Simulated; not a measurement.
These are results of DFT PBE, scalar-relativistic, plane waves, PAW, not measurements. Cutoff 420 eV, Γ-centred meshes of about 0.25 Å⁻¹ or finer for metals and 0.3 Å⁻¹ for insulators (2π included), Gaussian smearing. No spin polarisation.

A search for GeSb2Te4 relaxed 34 candidates briefly (structure types from databases with the species swapped, cells proposed by chemical analogy and random cells on Wyckoff sites, of up to 14 atoms) and refined the best few.

The zero of energy is the elements' standard structures at the same level; no fitted shifts are applied.

Task: What did the search find?

Result: Space group R-3m (No. 166), trigonal, a = 4.308 Å, c = 42.296 Å. Around Ge lie 6 Te at 3.01 Å; Sb is surrounded by 3 Te at 3.02 Å and 3 Te at 3.21 Å; around Te on its first site lie 3 Sb at 3.02 Å; Te on its second site is surrounded by 3 Ge at 3.01 Å and 3 Sb at 3.21 Å. It came from a cell built on the sites of a database cell of Bi2Te4Pb (R-3m). The next of the refined candidates lies 9 meV/atom higher, a margin that mesh noise or the functional's error could turn. Its energy over the elements is −0.117 eV/atom, and it has a gap of 0.49 eV on the mesh. Its phonons weren't computed. 1 candidate of the short list didn't finish refining.

```cif
data_structure
_symmetry_space_group_name_H-M 'R-3m:H'
_symmetry_Int_Tables_number 166
_cell_length_a 4.3083
_cell_length_b 4.3083
_cell_length_c 42.2965
_cell_angle_alpha 90.000
_cell_angle_beta 90.000
_cell_angle_gamma 120.000
_cell_volume 679.89
loop_
_atom_site_label
_atom_site_type_symbol
_atom_site_symmetry_multiplicity
_atom_site_Wyckoff_symbol
_atom_site_fract_x
_atom_site_fract_y
_atom_site_fract_z
_atom_site_occupancy
Ge1 Ge 3 a 0.00000 0.00000 0.00000 1
Sb1 Sb 6 c 0.66667 0.33333 0.75472 1
Te1 Te 6 c 0.33333 0.66667 0.79506 1
Te2 Te 6 c 0.33333 0.66667 0.95983 1
```

It is the lowest that this search found, not a proven ground state; larger cells weren't tried, and a mixture of other phases may lie lower. No dispersion correction is applied, so the spacing and binding between layers, chains or molecules are poorly described. Spin–orbit coupling, which can matter for Sb and Te, is left out. Kohn–Sham gaps at this level usually fall short of measured ones. The missing spin–orbit coupling can work the other way here. The reference form of Te is held partly by dispersion forces, which this level lacks. The runs of the search kept here took about 260 CPU minutes on Intel(R) Xeon(R) Processor @ 2.70GHz, a shared host. Some types were kept out of the candidates beforehand, so the set may lack a known form.
